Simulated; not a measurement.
## HgS: relaxed-ion elastic tensor

Computed with an electronic-structure code, DFT PBE, scalar-relativistic, plane waves, PAW. Settings: 420 eV plane-wave cutoff, Γ-centred 8×8×4 mesh, fixed occupations. No spin polarisation.

Equilibrium structure at this level:
```
Hg S
1.0
     3.81902   -2.27846    0.04879
     3.81902    2.27846    0.04879
    -2.86869    0.00000    6.65708
Hg S
2 2
Direct
  0.00000 0.00000 0.00000
  0.00000 0.00000 0.50000
  0.66578 0.33422 0.25000
  0.33422 0.66578 0.75000
```

The structure comes from a generated guess, relaxed at this level; another structure or a mixture of phases may lie lower. Spin–orbit coupling is left out, which matters for heavy elements. No dispersion correction is applied, so modes and constants that involve weak contacts between layers, chains or molecules come out too soft.

Question: Give the relaxed-ion elastic constants (GPa, Voigt order xx yy zz yz xz xy, on the Cartesian axes of the cell above).

Answer:
C11 = 10.0, C12 = 5.2, C13 = 7.5, C15 = -3.0, C22 = 13.7, C23 = 6.8, C25 = -5.0, C33 = 41.7, C35 = -11.0, C44 = 5.7, C46 = -2.1, C55 = 8.8, C66 = 3.8 GPa; the others vanish.

Question: Is the crystal stable against homogeneous strain?

Answer: Yes: the least eigenvalue of the tensor is 2.5 GPa.

Question: And the moduli of a polycrystal (Hill averages)?

Answer: B = 9 GPa, G = 5 GPa, E = 14 GPa, ν = 0.24.

The PBE elastic-constant run behind this (4 atoms in its input) took 16 min (wall time) on one thread of Arm Neoverse V1, with a peak memory of 0.68 GiB. The command was `dft run input.yaml --threads 1 --pin off --max-ram 2560MiB --backend cpu --events-out ev --progress --plain --runs-dir out`. The host was shared, and the program was a development build.
